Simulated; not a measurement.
Input and command of a plane-wave DFT calculation:

```yaml
crystal:
  lattice:
    - [0.0, 3.1399532796, 3.1399532796]
    - [3.1399532796, 0.0, 3.1399532796]
    - [3.1399532796, 3.1399532796, 0.0]
  atoms:
    - { symbol: Mo, position: [0.5, 0.5, 0.5] }
    - { symbol: Mo, position: [0.25, 0.25, 0.25] }
    - { symbol: Mo, position: [0.75, 0.75, 0.75] }
    - { symbol: Os, position: [0.0, 0.0, 0.0] }
basis:
  ecutwfc: 420
kpoints:
  mp_grid: { grid: [12, 12, 12] }
hamiltonian:
  xc: pbe
scf:
  occupations: { method: gaussian, width: 0.1 }
output:
  forces: true
  stress: true
  eigenvalues: true
relax:
  adjacent_minimum: "off"
  f_tol: 0.01
  max_steps: 80
  cell: { stress_tol: 0.05 }
```

```bash
dft run input.yaml --threads 1 --pin off --max-ram 2560MiB --backend cpu --events-out ev --progress --plain --runs-dir out
```

Processor: Intel(R) Xeon(R) 6975P-C (Granite Rapids), 1 thread, on a host shared with other jobs.

Question: Estimate time, memory and problem size.

Answer: About 16 s on 1 thread of Intel(R) Xeon(R) 6975P-C (Granite Rapids), with other jobs on the host, peak memory 0.45 GiB. It solves 35 bands at 72 k points (the mesh reduced by the symmetry that the task leaves, which can be less than the crystal's) with about 1243 plane waves (on the last cell), in 26 SCF iterations over 4 ionic steps.
